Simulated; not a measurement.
A crystal relaxed with r2SCAN in a PAW code has space group R-3:H (No. 148) and a = 4.868 Å, c = 13.241 Å.

```csv
atom,site,x,y,z
Xx,6c,0.0000,0.0000,0.1509
Ga,6c,0.3333,0.6667,0.0251
O,18f,0.7000,0.0101,0.2472
```

r2SCAN gives an indirect gap of 4.98 eV, from k = (-0.031, -0.156, 1/8) to Γ; the least direct gap is 5.13 eV at Γ. The HSE06 gap is indirect, 6.04 eV (k = (-0.031, -0.156, 1/8) to Γ), below the direct gap of 6.18 eV at Γ. Meshes: r2SCAN 6×6×6, HSE06 4×4×4. r2SCAN's ε∞ is 3.5 along all three axes, to this precision.

Question: Which element is Xx?
A. Tl
B. B
C. Al
D. In

Answer: C. Xx is Al: AlGaO₃ on the sites of the corundum structure (relaxed group R-3). Al has 6 O at 1.87–1.96 Å; Ga has 6 O at 1.91–2.09 Å; O has 2 Al at 1.87–1.96 Å and 2 Ga at 1.91–2.09 Å.

All values are calculated for a non-magnetic cell, which may be hypothetical.

Where an edge lies off the special points, it is a point of the mesh or the k point where a search put PBE's edge or least direct gap, reused for the other functionals, whose own edges may lie a little apart.

Coordinates of k points refer to the reciprocal vectors of the primitive cell of the runs.

The meshes of the hybrids are coarse, so their gaps aren't converged to the digits shown.

Cost: 7 timed runs behind this (inputs of 10 atoms) took 4.9 s to 3.4 min of wall time each (median 39 s), on 4 threads of Arm Neoverse V1. Of these: PBE band structure, 4.9 s; r2SCAN single point, 8.4 s; PBE relaxation, 29 s; r2SCAN relaxation, 39 s; HSE06 single point, 94 s. The times give a sense of scale, and aren't a controlled comparison. The hosts were shared, and the program was a development build.
